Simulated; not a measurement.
Method: DFT PBE, scalar-relativistic, plane waves, PAW. All cells share a 420 eV cutoff and Γ-centred k meshes spaced at most about 0.3 Å⁻¹ (2π included). No spin polarisation.

These are static total energies at zero pressure.

Compare these two cells of Sn5PbS6, each relaxed at this level.

A.

```xyz
12
Lattice="2.9397 -8.8146 0.0000 2.9397 8.8146 0.0000 0.0000 0.0000 5.8791" Properties=species:S:1:pos:R:3 pbc="T T T"
Sn    0.0000    0.0000    0.0000
Sn    2.9397   -2.9539    0.0000
Sn    2.9397   -5.8718    2.9396
Sn    2.9397    2.9539    0.0000
Sn    2.9397    5.8718    2.9396
Pb    2.9397    0.0000    2.9396
S     2.9397   -2.9975    2.9396
S     2.9397    2.9975    2.9396
S     2.9397    0.0000    0.0000
S     0.0000    0.0000    2.9396
S     2.9397    5.8724    0.0000
S     2.9397   -5.8724    0.0000
```

B.

```xyz
12
Lattice="4.1548 0.0000 0.0000 -2.0774 3.5982 0.0000 0.0000 0.0000 20.3620" Properties=species:S:1:pos:R:3 pbc="T T T"
Sn    0.0000    2.3988   16.9995
Sn    2.0774    1.1994   13.6376
Sn    0.0000    2.3988    6.7244
Sn    2.0774    1.1994    3.3624
Sn    0.0000    0.0000    0.0000
Pb    0.0000    0.0000   10.1810
S     0.0000    0.0000   15.3211
S     0.0000    2.3988   11.9695
S     2.0774    1.1994    8.3924
S     0.0000    0.0000    5.0409
S     0.0000    2.3988    1.6806
S     2.0774    1.1994   18.6814
```

Question: Which placement of the atoms is lower in energy, and by how much?

Answer: They are level within the accuracy (1 meV/atom apart, with B the lower in these runs). The two share one framework of sites and differ in which element sits where. A has Sn and Pb ordered on rock salt sites, space group Cmmm (No. 65), 25.4 Å³/atom and a gap of 0.22 eV on its mesh; B has Sn and Pb ordered on rock salt sites, space group P-3m1 (No. 164), 25.4 Å³/atom and a gap of 0.33 eV. Counting S atoms around Pb and Sn (those within 1.25 times the shortest such distance or 1.15 times the sum of covalent radii, 1.27 where that leaves under three; the shortest distance is added where it exceeds 1.18 times the sum of covalent radii; a slash parts the counts of unlike sites), A has Sn 6/6 from 2.9 Å, Pb 6 and B has Sn 6 from 2.9 Å, Pb 6 from 3.0 Å. Both come from invented guesses. Checks on A: imaginary modes at Γ (to 91i cm⁻¹).

Spin–orbit coupling, which can matter for Pb, is left out. Kohn–Sham gaps at this level usually fall short of measured ones. The missing spin–orbit coupling can work the other way here. Cells relaxed within their symmetry can be saddle points.
